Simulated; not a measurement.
CdBr₂ built on the CdCl2 prototype at its r2SCAN+rVV10 geometry, run at 4 levels of theory. No magnetic order and no zero-point or thermal motion.

The LDA input:
```yaml
crystal:
  lattice:
    - [1.9907617102, 1.1493668092, 6.2836892765]
    - [-1.9907617102, 1.1493668092, 6.2836892765]
    - [0.0, -2.2987336186, 6.2836892765]
  atoms:
    - { symbol: Cd, position: [0.0, 0.0, 0.0] }
    - { symbol: Br, position: [0.2502722297, 0.2502722297, 0.2502722297] }
    - { symbol: Br, position: [0.7497277703, 0.7497277703, 0.7497277703] }
kpoints:
  mp_grid: { grid: [8, 8, 8] }
  band_path:
    path:
      - [0.0, 0.0, 0.0]
      - [0.5, 0.5, 0.5]
      - [0.8110286202, 0.1889713798, 0.5]
      - [0.5, -0.1889713798, 0.1889713798]
      - [0.5, 0.0, 0.0]
      - [0.3444856899, -0.3444856899, 0.0]
      - [0.6555143101, 0.0, 0.3444856899]
      - [0.5, 0.0, 0.5]
      - [0.0, 0.177083, -0.177083]
    npoints: 1
hamiltonian:
  xc: lda
scf:
  occupations: { method: fixed }
  n_extra_bands: 4
output:
  forces: true
  stress: true
  eigenvalues: true
```

Main results, then, where recorded, the levels near the gap in eV from the Fermi energy (columns number the bands from 0), one row a point of the path (Γ, T, H₂, H₀, L, S₀, S₂, F, Γ–S₀ (0.51)):
```
Crystal: 3 atoms, lattice volume = 86.267 Å³
Symmetry: 12 space group operations
Space group: R-3m (ITA 166)
```
```
Basis set: ecut = 420 eV, 1701 PW (Γ), FFT grids on a1−a3, a2−a3, a3
Bands: 21, of which v1, the nominal top of the filled ones, is band 17 counted from 1 (16 counted from 0)
k-points: 65 of 512
Free energy (F): -13508.035454 eV
Fermi energy:    4.005973 eV
--- Forces (eV/Å), atoms counted from 1 ---
  atom   1  Cd      0.00000      0.00000      0.00000
  atom   2  Br      0.00000      0.00000      0.28755
  atom   3  Br      0.00000      0.00000    -0.28755
--- Stress (GPa, compression-positive) ---
       -2.368783       0.000000       0.000000
        0.000000      -2.368783       0.000000
        0.000000       0.000000      -2.214247
  P = ⅓ Tr σ = -2.3173 GPa (-23.173 kbar)
```
```tsv
band_14	band_15	band_16	band_17	band_18	band_19
-0.204	-0.174	-0.174	2.499	5.055	7.783
-0.612	-0.043	-0.043	3.861	5.055	8.030
-1.860	-0.589	-0.465	4.111	6.689	7.380
-1.860	-0.589	-0.465	4.111	6.689	7.380
-1.381	-0.839	-0.394	3.863	6.188	7.901
-1.862	-0.598	-0.480	4.145	6.856	7.302
-1.862	-0.598	-0.480	4.145	6.856	7.302
-1.321	-0.101	-0.031	3.166	5.381	7.499
-1.050	-0.831	0.008	4.224	6.422	7.228
```

With LDA the valence top lies at Γ–S₀ (0.51 of the way from Γ) and the conduction bottom at Γ, 2.49 eV higher; the smallest vertical gap, at Γ, is 2.67 eV.

PBE+SOC. Against the first input these blocks differ (the band path and keys that only write files left aside):
```yaml
hamiltonian:
  xc: pbe
scf:
  occupations: { method: fixed }
  n_extra_bands: 8
magnetization:
  noncollinear: true
  spin_orbit: true
```

```
Basis set: ecut = 420 eV, 1701 PW (Γ), FFT grids on a1−a2, a2, −a2+a3
Bands: 42, of which v1, the nominal top of the filled ones, is band 34 counted from 1 (33 counted from 0)
k-points: 65 of 512
Free energy (F): -13826.818954 eV
Fermi energy:    4.406873 eV
--- Forces (eV/Å), atoms counted from 1 ---
  atom   1  Cd      0.00000      0.00000      0.00000
  atom   2  Br      0.00000      0.00000    -0.09690
  atom   3  Br      0.00000      0.00000      0.09690
--- Stress (GPa, compression-positive) ---
        2.285636       0.000000       0.000000
        0.000000       2.285636       0.000000
        0.000000       0.000000       2.170730
  P = ⅓ Tr σ = 2.2473 GPa (22.473 kbar)
```
```tsv
band_28	band_29	band_30	band_31	band_32	band_33	band_34	band_35	band_36	band_37	band_38	band_39
-0.399	-0.399	-0.196	-0.196	-0.130	-0.130	2.706	2.706	5.210	5.210	7.725	7.725
-0.535	-0.535	-0.324	-0.324	0.000	0.000	3.982	3.982	5.238	5.238	7.951	7.951
-1.934	-1.934	-0.686	-0.686	-0.538	-0.538	4.199	4.199	6.808	6.808	7.473	7.473
-1.934	-1.934	-0.686	-0.686	-0.538	-0.538	4.199	4.199	6.808	6.808	7.473	7.473
-1.406	-1.406	-0.965	-0.965	-0.456	-0.456	3.962	3.962	6.323	6.323	8.001	8.001
-1.938	-1.938	-0.693	-0.693	-0.554	-0.554	4.232	4.232	6.962	6.962	7.405	7.405
-1.938	-1.938	-0.693	-0.693	-0.554	-0.554	4.232	4.232	6.962	6.962	7.405	7.405
-1.329	-1.329	-0.353	-0.353	-0.015	-0.015	3.304	3.304	5.532	5.532	7.579	7.579
-1.164	-1.164	-0.892	-0.892	-0.081	-0.081	4.314	4.314	6.567	6.567	7.348	7.348
```

PBE+SOC gives an indirect gap of 2.71 eV, from T to Γ; the least direct gap is 2.84 eV at Γ. The mean pressure at these positions is +2.25 GPa, compression counted positive.

r2SCAN. Against the first input these blocks differ (the band path and keys that only write files left aside):
```yaml
hamiltonian:
  xc: r2scan
```

```
Basis set: ecut = 500 eV, 2201 PW (Γ), FFT grids on a1−a3, a2−a3, a3
Bands: 21, of which v1, the nominal top of the filled ones, is band 17 counted from 1 (16 counted from 0)
k-points: 65 of 512
Free energy (F): -13857.083988 eV
Fermi energy:    3.897493 eV
--- Forces (eV/Å), atoms counted from 1 ---
  atom   1  Cd      0.00000      0.00000      0.00000
  atom   2  Br      0.00000      0.00000      0.01002
  atom   3  Br      0.00000      0.00000    -0.01002
--- Stress (GPa, compression-positive) ---
        0.905480       0.000000       0.000000
        0.000000       0.905480       0.000000
        0.000000       0.000000       0.871486
  P = ⅓ Tr σ = 0.8941 GPa (8.941 kbar)
```
```tsv
band_14	band_15	band_16	band_17	band_18	band_19
-0.191	-0.178	-0.178	3.452	5.969	8.669
-0.602	-0.049	-0.049	4.676	6.039	8.933
-1.813	-0.570	-0.454	4.878	7.568	8.271
-1.813	-0.570	-0.454	4.878	7.568	8.271
-1.361	-0.808	-0.389	4.626	7.073	8.772
-1.816	-0.575	-0.471	4.910	7.726	8.208
-1.816	-0.575	-0.471	4.910	7.726	8.208
-1.293	-0.104	-0.032	3.957	6.304	8.224
-1.026	-0.800	0.008	5.003	7.371	8.161
```

r2SCAN gives an indirect gap of 3.44 eV, from Γ–S₀ (0.51 of the way from Γ) to Γ; the least direct gap is 3.63 eV at Γ. At this geometry r2SCAN finds +0.89 GPa, compression counted positive: its own equilibrium volume is larger.

Q: In the first input these blocks are replaced (the band path and keys that only write files left aside):
```yaml
kpoints:
  mp_grid: { grid: [6, 6, 6] }
hamiltonian:
  xc: hse06
```
What comes out?

A:
```
Basis set: ecut = 420 eV, 1701 PW (Γ), FFT grids on a1−a2, a2, −a2+a3
Bands: 21, of which v1, the nominal top of the filled ones, is band 17 counted from 1 (16 counted from 0)
k-points: 32 of 216
Exchange kernel: α = 0.2500, screened, ω = 0.2079 Å⁻¹, Wigner–Seitz truncation, v(0) = 1046.7689 eV·Å³, q-mesh 6×6×6
hybrid outer 1: dexx = +1.204e-2 eV, tail = 3.90e-5 eV
hybrid outer 2: dexx = +4.107e-7 eV, tail = 3.08e-8 eV, Δε = 3.29e-3 eV, ΔF = 5.79e-3 eV/Å
Free energy (F): -13831.075421 eV
Fermi energy:    3.488849 eV
--- Forces (eV/Å), atoms counted from 1 ---
  atom   1  Cd      0.00000      0.00000      0.00000
  atom   2  Br      0.00000      0.00000      0.07540
  atom   3  Br      0.00000      0.00000    -0.07540
--- Stress (GPa, compression-positive) ---
        1.186873       0.000000       0.000000
        0.000000       1.186873       0.000000
        0.000000       0.000000       1.033258
  P = ⅓ Tr σ = 1.1357 GPa (11.357 kbar)
```
```tsv
band_14	band_15	band_16	band_17	band_18	band_19
-0.200	-0.193	-0.193	4.011	6.478	9.289
-0.616	-0.054	-0.054	5.332	6.526	9.564
-1.920	-0.616	-0.491	5.608	8.132	8.855
-1.920	-0.616	-0.491	5.608	8.132	8.855
-1.434	-0.879	-0.415	5.340	7.637	9.398
-1.926	-0.620	-0.510	5.642	8.305	8.779
-1.926	-0.620	-0.510	5.642	8.305	8.779
-1.374	-0.114	-0.054	4.627	6.808	8.792
-1.083	-0.845	0.000	5.727	7.907	8.750
```
With HSE06 the valence top lies at Γ–S₀ (0.51 of the way from Γ) and the conduction bottom at Γ, 4.01 eV higher; the smallest vertical gap, at Γ, is 4.20 eV. The mean pressure at these positions is +1.1 GPa, compression counted positive. The stress of a hybrid is loosely converged here.

The hybrids run on coarser meshes, which limits their stresses and small splittings of levels.

Totals of different functionals, or with and without spin-orbit coupling, can't be compared.

Only the levels marked +SOC include spin-orbit coupling.

Run times: 7 timed runs behind this (inputs of 3 atoms) took 8.8 s to 13 min of wall time each (median 48 s), on 2 threads of Intel Xeon at 2.5 GHz (Skylake/Cascade Lake). Among them: LDA single point, 8.8 s; PBE band structure, 12 s; r2SCAN single point, 21 s; r2SCAN+rVV10 relaxation, 96 s; HSE06 single point, 13 min. Launch command: `dft run input.yaml --threads 2 --pin off --max-ram 2211MiB --backend cpu --events-out ev --progress --plain --runs-dir out`. The times give a sense of scale, and aren't a controlled comparison. The hosts were shared, so the times are rough. The program was a development build.
